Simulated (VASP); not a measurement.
# TePt (P-6m2) in VASP: settings compared

One crystal, TePt, is run at these levels: PBEsol, PBE+U; tasks: phonons, elastic constants, single point.

Program: VASP 6.6.1. These are calculated values, not measurements. Logs are shortened: lines on timing, memory, paths and dates and some standing lists are left out, and cuts for length are marked.

**1. The structure**

It takes space group P-6m2 (No. 187, hexagonal). The conventional cell has a = 3.955 Å, b = 3.955 Å, c = 3.860 Å, α = 90.00°, β = 90.00°, γ = 120.00°. Pt (site symmetry -6m2) has 6 Te at 2.99 Å as nearest neighbours. Te (site symmetry -6m2) is surrounded by 6 Pt at 2.99 Å.

Measurements of this composition are mostly on another form, of space group No. 166.

**2. Phonons, PBEsol**

POSCAR reads:

```
TePt
1.0
    3.9548758500      0.0000000000      0.0000000000
   -1.9774379300      3.4250229600      0.0000000000
    0.0000000000      0.0000000000      3.8597628900
Pt Te
1 1
Direct
    0.0000000000      0.0000000000      0.0000000000
    0.6666666667      0.3333333333      0.5000000000
```

INCAR.step1 reads:

```
SYSTEM = TePt
ALGO     = Normal         ! electronic algorithm
EDIFF    = 1E-8           ! SCF threshold, eV
EDIFFG   = -0.002         ! ionic threshold
ENCUT    = 600            ! plane-wave cutoff, eV
GGA      = PS             ! functional
IBRION   = 2              ! ionic algorithm
ISIF     = 3              ! what is computed and relaxed
ISMEAR   = 0              ! smearing method
LASPH    = .TRUE.         ! aspherical terms in the spheres
LCHARG   = .FALSE.        ! write CHGCAR
LREAL    = .FALSE.        ! projectors in reciprocal space
LWAVE    = .FALSE.        ! write WAVECAR
NELM     = 100            ! most SCF steps
NSW      = 40             ! ionic steps
PREC     = Accurate       ! precision mode
SIGMA    = 0.02           ! smearing width, eV
```

INCAR.step2 reads:

```
SYSTEM = TePt
ALGO     = Normal         ! electronic algorithm
EDIFF    = 1E-8           ! SCF threshold, eV
ENCUT    = 600            ! plane-wave cutoff, eV
GGA      = PS             ! functional
IBRION   = 8              ! ionic algorithm
ISIF     = 2              ! what is computed and relaxed
ISMEAR   = 0              ! smearing method
LASPH    = .TRUE.         ! aspherical terms in the spheres
LCHARG   = .FALSE.        ! write CHGCAR
LREAL    = .FALSE.        ! projectors in reciprocal space
LWAVE    = .FALSE.        ! write WAVECAR
NELM     = 100            ! most SCF steps
NSW      = 1              ! ionic steps
PREC     = Accurate       ! precision mode
SIGMA    = 0.02           ! smearing width, eV
```

KPOINTS reads:

```
k-points
0
G
  6 6 5
  0 0 0
```

Potentials or basis: VASP PAW PBE potentials, release 64 (Pt, Te).

Started as:

```
cat potpaw_PBE.64/Pt/POTCAR potpaw_PBE.64/Te/POTCAR > POTCAR
cp INCAR.step1 INCAR
mpirun -np 1 vasp_std > vasp.out
cp CONTCAR POSCAR
cp INCAR.step2 INCAR
mpirun -np 1 vasp_std > vasp.out
```

OUTCAR:

```text
SYSTEM = TePt
   EDIFF = 1E-8
   ENCUT = 600
   GGA = PS
   IBRION = 8
   ISIF = 2
   ISMEAR = 0
   LASPH = .TRUE.
   LREAL = .FALSE.
   NELM = 100
   NSW = 1
   PREC = Accurate

 ion  position               nearest neighbor table
   1  0.000  0.000  0.000-   2 2.79   2 2.79   2 2.79   2 2.79   2 2.79   2 2.79
   2  0.667  0.333  0.500-   1 2.79   1 2.79   1 2.79   1 2.79   1 2.79   1 2.79

  LATTYP: Found a hexagonal cell.
 ALAT       =     3.7575041583
 C/A-ratio  =     0.9376133414

  Lattice vectors:

 A1 = (   3.7575041583,   0.0000000003,   0.0000000000)
 A2 = (  -1.8787520836,   3.2540940601,   0.0000000000)
 A3 = (   0.0000000000,   0.0000000000,   3.5230860292)

Analysis of symmetry for initial positions (statically):
=====================================================================
 Subroutine PRICEL returns:
 Original cell was already a primitive cell.

 Routine SETGRP: Setting up the symmetry group for a
 hexagonal supercell.

 Subroutine GETGRP returns: Found 12 space group operations
 (whereof 12 operations were pure point group operations)
 out of a pool of 24 trial point group operations.

The static configuration has the point symmetry D_3h.

Analysis of symmetry for dynamics (positions and initial velocities):
=====================================================================
 Subroutine PRICEL returns:
 Original cell was already a primitive cell.

 Routine SETGRP: Setting up the symmetry group for a
 hexagonal supercell.

 Subroutine GETGRP returns: Found 12 space group operations
 (whereof 12 operations were pure point group operations)
 out of a pool of 24 trial point group operations.

The dynamic configuration has the point symmetry D_3h.

 Subroutine INISYM returns: Found 12 space group operations
 (whereof 12 operations are pure point group operations),
 and found     1 'primitive' translations

----------------------------------------------------------------------------------------

                                     Primitive cell

  volume of cell :      43.0777

  direct lattice vectors                    reciprocal lattice vectors
     3.757504158  0.000000000  0.000000000     0.266134103  0.153652596  0.000000000
    -1.878752084  3.254094060  0.000000000    -0.000000000  0.307305192  0.000000000
     0.000000000  0.000000000  3.523086029     0.000000000  0.000000000  0.283842061

  length of vectors
     3.757504158  3.757504164  3.523086029     0.307305192  0.307305192  0.283842061

  position of ions in fractional coordinates (direct lattice)
     0.000000000  0.000000000  0.000000000
     0.666666667  0.333333333  0.500000000

  ion indices of the primitive-cell ions
   primitive index   ion index
                 1           1
                 2           2

----------------------------------------------------------------------------------------

 KPOINTS: k-points

Automatic generation of k-mesh.
 Grid dimensions read from file:
 generate k-points for:    6    6    5

 Generating k-lattice:

  Cartesian coordinates                     Fractional coordinates (reciprocal lattice)
     0.044355684  0.025608766  0.000000000     0.166666667  0.000000000  0.000000000
    -0.000000000  0.051217532  0.000000000     0.000000000  0.166666667  0.000000000
     0.000000000  0.000000000  0.056768412     0.000000000  0.000000000  0.200000000

  Length of vectors
     0.051217532  0.051217532  0.056768412

  Shift w.r.t. Gamma in fractional coordinates (k-lattice)
     0.000000000  0.000000000  0.000000000

[... 79 lines left out ...]
  energy-cutoff  :      600.00
  volume of cell :       43.08
 maximum number of plane-waves:      1454
 NGX is ok and might be reduce to    30
   NGX = 15   NGY = 15   NGZ = 15

--------------------------------------- Ionic step        1  -------------------------------------------

 number of electron      16.0000004 magnetization

 Free energy of the ion-electron system (eV)
  ---------------------------------------------------
[... 49 lines left out ...]
 -----------------------------------------------------------------------------
  energy-cutoff  :      600.00
  volume of cell :       43.08
      direct lattice vectors                 reciprocal lattice vectors
     3.757504158  0.000000000  0.000000000     0.266134103  0.153652596  0.000000000
    -1.878752084  3.254094060  0.000000000    -0.000000000  0.307305192  0.000000000
     0.000000000  0.000000000  3.523086029     0.000000000  0.000000000  0.283842061

 POSITION                                       TOTAL-FORCE (eV/Angst)
 -----------------------------------------------------------------------------------
      0.00000      0.00000      0.00000        -0.000000      0.000000      0.000000
      1.87875      1.08470      1.76154         0.000000     -0.000000      0.000000
 -----------------------------------------------------------------------------------
    total drift:                               -0.000000     -0.000000      0.000000

  FREE ENERGIE OF THE ION-ELECTRON SYSTEM (eV)
  ---------------------------------------------------
  free  energy   TOTEN  =       -10.2854886550 eV

  energy  without entropy=      -10.2847511688  energy(sigma->0) =      -10.28511991

[... ionic steps 2 to 3 ...]

--------------------------------------- Ionic step        4  -------------------------------------------

------------------------ aborting loop because EDIFF is reached ----------------------------------------
[... 11 lines left out ...]
[... ionic steps 8 to 8 ...]

--------------------------------------- Ionic step        9  -------------------------------------------

 Free energy of the ion-electron system (eV)
  ---------------------------------------------------
  ---------------------------------------------------
  free energy    TOTEN  =        -0.03977370 eV

  energy without entropy =       -0.03977370

------------------------ aborting loop because EDIFF is reached ----------------------------------------

 INTERNAL STRAIN TENSOR  FOR ION    2  DIRECTION 3   (eV/Angst):
 -----------------------------------------------------------------------------
     0.00892 -0.00000  0.00000
    -0.00000  0.00892  0.00000
    -0.00000  0.00000 -0.04958

 INTERNAL STRAIN TENSOR FOR ION    2 for displacements in x,y,z  (eV/Angst):
          X           Y           Z          XY          YZ          ZX
  --------------------------------------------------------------------------------
  x    -0.00000     0.00000     0.00000     0.39544     0.00000     0.00000
  y     0.39544    -0.39544    -0.00000     0.00000     0.00000     0.00000
  z     0.00000     0.00000     0.00000     0.00000     0.00000    -0.00000

 SECOND DERIVATIVES (NOT SYMMETRIZED)
 ------------------------------------
               1X          1Y          1Z          2X          2Y          2Z
  1X     0.677665   -0.000000    0.000000   -0.677665    0.000000    0.000000
  1Y    -0.000000    0.677665    0.000000    0.000000   -0.677665    0.000000
  1Z     0.000000   -0.000000   -2.211826    0.000000    0.000000    2.211826
  2X    -0.679377    0.000000    0.000000    0.679377   -0.000000    0.000000
  2Y     0.000000   -0.679377    0.000000   -0.000000    0.679377    0.000000
  2Z    -0.000000    0.000000    2.208876    0.000000    0.000000   -2.208876

 Eigenvectors and eigenvalues of the dynamical matrix
 ----------------------------------------------------

   1 f  =    2.646095 THz    16.625904 2PiTHz   88.264224 cm-1    10.943364 meV
             X         Y         Z           dx          dy          dz
      0.000000  0.000000  0.000000     0.000000    0.000000   -0.629092
      1.878752  1.084698  1.761543    -0.000000    0.000000    0.777330
[... 21 lines left out ...]
   6 f/i=    1.466372 THz     9.213485 2PiTHz   48.912895 cm-1     6.064423 meV
             X         Y         Z           dx          dy          dz
      0.000000  0.000000  0.000000     0.237973   -0.581553    0.000000
      1.878752  1.084698  1.761543    -0.294617    0.719976    0.000000

--------------------------------------------------------------------------------------------------------

 ELASTIC MODULI CONTR FROM IONIC RELAXATION (kBar)
 Direction    XX          YY          ZZ          XY          YZ          ZX
 --------------------------------------------------------------------------------
 XX          -0.0000      0.0000      0.0000      0.0000     -0.0000      0.0000
 YY           0.0000     -0.0000     -0.0000     -0.0000      0.0000     -0.0000
 ZZ           0.0000     -0.0000     -0.0000     -0.0000      0.0000     -0.0000
 XY           0.0000     -0.0000     -0.0000     -0.0000      0.0000     -0.0000
 YZ          -0.0000      0.0000      0.0000      0.0000     -0.0000      0.0000
 ZX           0.0000     -0.0000     -0.0000     -0.0000      0.0000     -0.0000
 --------------------------------------------------------------------------------
```

It took 6.1 min on 1 thread of AMD EPYC 7R43 (Zen 3), shared host; peak memory 0.23 GiB.

Results:

```
Relaxed volume                                          : 21.54 Å³/atom
Relaxed cell                                            : a = 3.758 Å, b = 3.758 Å, c = 3.523 Å, α = 90.00°, β = 90.00°, γ = 120.00°
Space group after relaxing (to 0.05 Å)                  : P-6m2 (No. 187)
Highest phonon frequency at Γ, LO-TO splitting left out : 88 cm⁻¹
Most unstable mode                                      : 49i cm⁻¹
```

Step by step:
```csv
step,energy change (eV),largest force (eV/Å),pressure (GPa),volume (Å³)
1,0.0000,0.0000,-15.33,52.28
2,0.2194,0.0000,39.79,35.52
3,-0.5639,0.0000,-0.99,43.31
4,-0.5651,0.0000,-0.22,43.05
5,-0.5651,0.0000,0.32,42.87
6,-0.5656,0.0000,-0.31,43.11
7,-0.5656,0.0000,-0.33,43.12
8,-0.5660,0.0000,-0.19,43.10
9,-0.5662,0.0000,-0.08,43.09
10,-0.5661,0.0000,0.14,43.06
11,-0.5662,0.0000,0.00,43.08
```

Final structure:
```yaml
crystal:
  lattice:
    - [3.75750, 0.00000, 0.00000]
    - [-1.87875, 3.25409, 0.00000]
    - [0.00000, 0.00000, 3.52309]
  atoms:
    - { symbol: Pt, position: [0.00000, 0.00000, 0.00000] }
    - { symbol: Te, position: [0.66667, 0.33333, 0.50000] }
```

Phonon frequencies in cm⁻¹ (negative: imaginary):
| q point | frequencies |
| --- | --- |
| (0.000, 0.000, 0.000) | -49 -49 0 0 0 88 |

Caveat: some modes are imaginary; the volume moved by over 15 % at a fixed basis, so the end points are rough; the PAW data sets were made with another functional, which shifts forces and pressure a little.

**3. Elastic constants, PBEsol**

POSCAR is that of step 2.

INCAR.step1 reads:

```
ALGO = Normal ; EDIFF = 1E-8
EDIFFG = -0.002 ; ENCUT = 600
GGA = PS ; IBRION = 2
ISIF = 3 ; ISMEAR = 0
LASPH = T ; LCHARG = F
LREAL = F ; LWAVE = F
NELM = 100 ; NSW = 40
PREC = Accurate ; SIGMA = 0.02
```

INCAR.step2 reads:

```
ALGO = Normal ; EDIFF = 1E-8
ENCUT = 600 ; GGA = PS
IBRION = 6 ; ISIF = 3
ISMEAR = 0 ; LASPH = T
LCHARG = F ; LREAL = F
LWAVE = F ; NELM = 100
NFREE = 2 ; NSW = 1
POTIM = 0.015 ; PREC = Accurate
SIGMA = 0.02
```

KPOINTS reads:

```
k-points
0
Gamma
  6 6 5
```

Potentials or basis: VASP PAW PBE potentials, release 64 (Pt, Te).

Started as:

```
cat potpaw_PBE.64/Pt/POTCAR potpaw_PBE.64/Te/POTCAR > POTCAR
cp INCAR.step1 INCAR
mpirun -np 1 vasp_std > vasp.out
cp CONTCAR POSCAR
cp INCAR.step2 INCAR
mpirun -np 1 vasp_std > vasp.out
```

It took 10 min on 1 thread of AMD EPYC 7R43 (Zen 3), shared host; peak memory 0.2 GiB.

The run converged. Its results:

* Relaxed volume: 21.54 Å³/atom
* Relaxed cell: a = 3.758 Å, b = 3.758 Å, c = 3.523 Å, α = 90.00°, β = 90.00°, γ = 120.00°
* Space group after relaxing (to 0.05 Å): P-6m2 (No. 187)
* Voigt bulk modulus: 128 GPa
* Highest phonon frequency at Γ, LO-TO splitting left out: 88 cm⁻¹

Step by step:
```csv
step,energy change (eV),largest force (eV/Å),pressure (GPa),volume (Å³)
1,0.0000,0.0000,-15.33,52.28
2,0.2194,0.0000,39.79,35.52
3,-0.5639,0.0000,-0.99,43.31
4,-0.5651,0.0000,-0.22,43.05
5,-0.5651,0.0000,0.32,42.87
6,-0.5656,0.0000,-0.31,43.11
7,-0.5656,0.0000,-0.33,43.12
8,-0.5660,0.0000,-0.19,43.10
9,-0.5662,0.0000,-0.08,43.09
10,-0.5661,0.0000,0.14,43.06
11,-0.5662,0.0000,0.00,43.08
```

Final structure:
```
Pt Te
1.0
     3.75750    0.00000    0.00000
    -1.87875    3.25409    0.00000
     0.00000    0.00000    3.52309
Pt Te
1 1
Direct
  0.00000 0.00000 0.00000
  0.66667 0.33333 0.50000
```

Phonon frequencies in cm⁻¹ (negative: imaginary):
| q point | frequencies |
| --- | --- |
| (0.000, 0.000, 0.000) | -18 -18 0 0 0 88 |

Elastic tensor in Voigt notation (GPa, in the Cartesian axes of the cell as first typed):
```
113 116 121   0   0   0
116 113 121   0   0   0
121 121 209   0   0   0
  0   0   0 -30   0   0
  0   0   0   0 -30   0
  0   0   0   0   0  -2
```

Clamped-ion elastic tensor (GPa):
```
113 116 121   0   0   0
116 113 121   0   0   0
121 121 209   0   0   0
  0   0   0 -30   0   0
  0   0   0   0 -30   0
  0   0   0   0   0  -2
```

Caveat: some modes are imaginary; the volume moved by over 15 % at a fixed basis, so the end points are rough; the elastic tensor has a negative eigenvalue, so either the cell is unstable as it stands or the mesh is too thin; the PAW data sets were made with another functional, which shifts forces and pressure a little. The run has no spin-orbit coupling, so splittings on Pt, Te are missing.

**4. Single point, PBE+U, collinear spin, zero start**

INCAR reads:

```
ALGO     = Fast           # electronic algorithm
EDIFF    = 1E-7           # SCF threshold, eV
ENCUT    = 520            # plane-wave cutoff, eV
GGA      = PE             # functional
ISIF     = 2              # what is computed and relaxed
ISMEAR   = 0              # smearing method
ISPIN    = 2              # spin polarisation
LASPH    = T              # aspherical terms in the spheres
LCHARG   = F              # write CHGCAR
LDAU     = T              # DFT+U
LDAUJ    = 0 0          
LDAUL    = 2 -1           # shell
LDAUPRINT= 1            
LDAUTYPE = 2            
LDAUU    = 4 0            # U, eV
LMAXMIX  = 4              # l up to which the mixer works
LORBIT   = 11             # projections on sites
LREAL    = F              # projectors in reciprocal space
LWAVE    = F              # write WAVECAR
MAGMOM   = 0 0            # initial moments
NBANDS   = 19             # bands
NELM     = 60             # most SCF steps
PREC     = Accurate       # precision mode
SIGMA    = 0.05           # smearing width, eV
```

KPOINTS is that of step 3.

POSCAR is that of step 3.

Started as:

```
cat potpaw_PBE.64/Pt/POTCAR potpaw_PBE.64/Te/POTCAR > POTCAR
mpirun -np 1 vasp_std > vasp.out
```

It took 45 s on 1 thread of Intel Xeon Platinum 8488C (Sapphire Rapids), shared host; peak memory 0.2 GiB.

The run converged. Its results:

- Free energy: -6.0574 eV
- Pressure: -12.5 GPa
- Band gap on the k mesh: none (metal or under the smearing width)
- Net moment: 0.00 μB per cell
- Valence electrons inside the program's atomic spheres: Pt 9.24; Te 3.16

Stress tensor (GPa, compression positive):
```
-10.64   0.00   0.00
  0.00 -10.64   0.00
  0.00   0.00 -16.11
```

Levels at points of the mesh, in eV from the Fermi level:
Spin up:
```tsv
k point	band 5	band 6	band 7	band 8	band 9	band 10	band 11	band 12
(0.00, 0.00, 0.00)	-2.36	-2.36	-1.25	0.83	0.89	0.89	6.24	6.76
(0.50, 0.00, 0.00)	-2.56	-2.46	-1.99	-1.21	1.52	2.73	5.74	7.42
```
Spin down:
```
           k point  band 4  band 5  band 6  band 7  band 8  band 9  band 10  band 11  band 12  band 13
(0.00, 0.00, 0.00)   -3.54   -2.36   -2.36   -1.25    0.83    0.89     0.89     6.24     6.76     6.76
(0.50, 0.00, 0.00)   -3.38   -2.56   -2.46   -1.99   -1.21    1.52     2.73     5.74     7.42     8.02
```

Eigenvalues of the final occupation matrices:
| site | spin | trace | eigenvalues |
| --- | --- | --- | --- |
| site 1 d | 1 | 4.29 | 0.80 0.80 0.89 0.89 0.92 |
| site 1 d | 2 | 4.29 | 0.80 0.80 0.89 0.89 0.92 |

Caveat: the U is typed as a test and isn't derived for this compound. Spin-orbit coupling is left out, which matters for the levels of Pt, Te.

**5. For comparison**

An earlier run on the cell as given: functional PBE; potentials or basis VASP PAW PBE potentials, release 64 (Pt, Te); cutoff 520 eV; k mesh 8 × 8 × 7; occupations fermi-dirac, width 0.05 eV; no spin polarisation.

- Pressure: -11.7 GPa
- Band gap on the k mesh: none (metal or under the smearing width)

**6. Overview**

```csv
task,level,spin,U,cell,k mesh,cutoff (eV),smearing,ions in elastic constants,gap on the mesh (eV),pressure (GPa)
phonons,PBEsol,off,-,relaxed,6 × 6 × 5,600,gaussian 0.02 eV,-,-,-
elastic constants,PBEsol,off,-,relaxed,6 × 6 × 5,600,gaussian 0.02 eV,relaxed,-,-
single point,PBE+U,"collinear, zero start",Pt d U = 4 eV,as given,6 × 6 × 5,520,gaussian 0.05 eV,-,none,-12.5
single point,PBE,off,-,as given,8 × 8 × 7,520,fermi-dirac 0.05 eV,-,none,-11.7
```

Alike in all rows: potentials or basis VASP PAW PBE potentials, release 64 (Pt, Te).

Caveats: some modes are imaginary (some runs); the volume moved by over 15 % at a fixed basis, so the end points are rough (some runs); the PAW data sets were made with another functional, which shifts forces and pressure a little (some runs); the elastic tensor has a negative eigenvalue, so either the cell is unstable as it stands or the mesh is too thin (some runs); the U is typed as a test and isn't derived for this compound (some runs).

Total energies depend on the potentials used, so only differences within one code and one set of settings carry meaning.
